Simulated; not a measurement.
The calculation used DFT PBE, scalar-relativistic, plane waves, PAW. All cells share a 420 eV cutoff and Γ-centred k meshes spaced at most about 0.3 Å⁻¹ (about 0.25 or finer for metals, 2π included). No spin polarisation in the final relaxations.

Temperature and zero-point effects are left out. All come from trial cells, and lower structures may exist.

Question: These unrelaxed guesses for Al2BSb3 are each relaxed within their symmetry. Order them by the energy at which they end, lowest first.
1.

```
CELL_PARAMETERS angstrom
5.88783 -3.39934 0.00000
5.88783 3.39934 0.00000
0.00000 0.00000 6.45744
ATOMIC_POSITIONS crystal
Al 0.50000 0.16667 0.00038
Al 0.83333 0.50000 0.00038
Al 0.16667 0.50000 0.50038
Al 0.50000 0.83333 0.50038
B 0.16667 0.83333 0.00038
B 0.83333 0.16667 0.50038
Sb 0.50000 0.16667 0.37472
Sb 0.16667 0.83333 0.37472
Sb 0.83333 0.50000 0.37472
Sb 0.16667 0.50000 0.87472
Sb 0.83333 0.16667 0.87472
Sb 0.50000 0.83333 0.87472
```

2.

```
CELL_PARAMETERS angstrom
3.93491 0.00000 0.00000
-1.96745 3.40773 0.00000
0.00000 0.00000 9.63852
ATOMIC_POSITIONS crystal
Al 0.00000 0.00000 0.75000
Al 0.66667 0.33333 0.08333
B 0.33333 0.66667 0.41667
Sb 0.00000 0.00000 0.00000
Sb 0.33333 0.66667 0.66667
Sb 0.66667 0.33333 0.33333
```

3.

```
CELL_PARAMETERS angstrom
3.92522 0.00000 0.00000
-1.96261 3.39934 0.00000
0.00000 0.00000 19.37232
ATOMIC_POSITIONS crystal
Al 0.66667 0.33333 0.50013
Al 0.66667 0.33333 0.83346
Al 0.33333 0.66667 0.00013
Al 0.33333 0.66667 0.33346
B 0.66667 0.33333 0.16679
B 0.33333 0.66667 0.66679
Sb 0.66667 0.33333 0.29157
Sb 0.66667 0.33333 0.62491
Sb 0.66667 0.33333 0.95824
Sb 0.33333 0.66667 0.12491
Sb 0.33333 0.66667 0.45824
Sb 0.33333 0.66667 0.79157
```

Answer: 1 (ends in Cmc2_1, 0 meV/atom), 2 (ends in P3m1, 91 meV/atom), 3 (ends in P6_3mc, 102 meV/atom). Even the lowest end lies +0.08 eV/atom against the elements.

These runs have no spin–orbit coupling, which can matter for Sb. Cells relaxed within their symmetry can be saddle points. Some types were kept out of the candidates beforehand, so the set may lack a known form.

Run times: 3 of the runs behind this (PBE cell relaxation; inputs of 6 to 12 atoms) took 2.6 to 4.9 min of wall time each, on one thread of Intel Xeon Platinum 8259CL (Skylake/Cascade Lake). Launch command: `dft run input.yaml --threads 1 --pin off --max-ram 2560MiB --backend cpu --events-out ev --progress --plain --runs-dir out`. The hosts were shared, so the times are rough. The program was a development build.
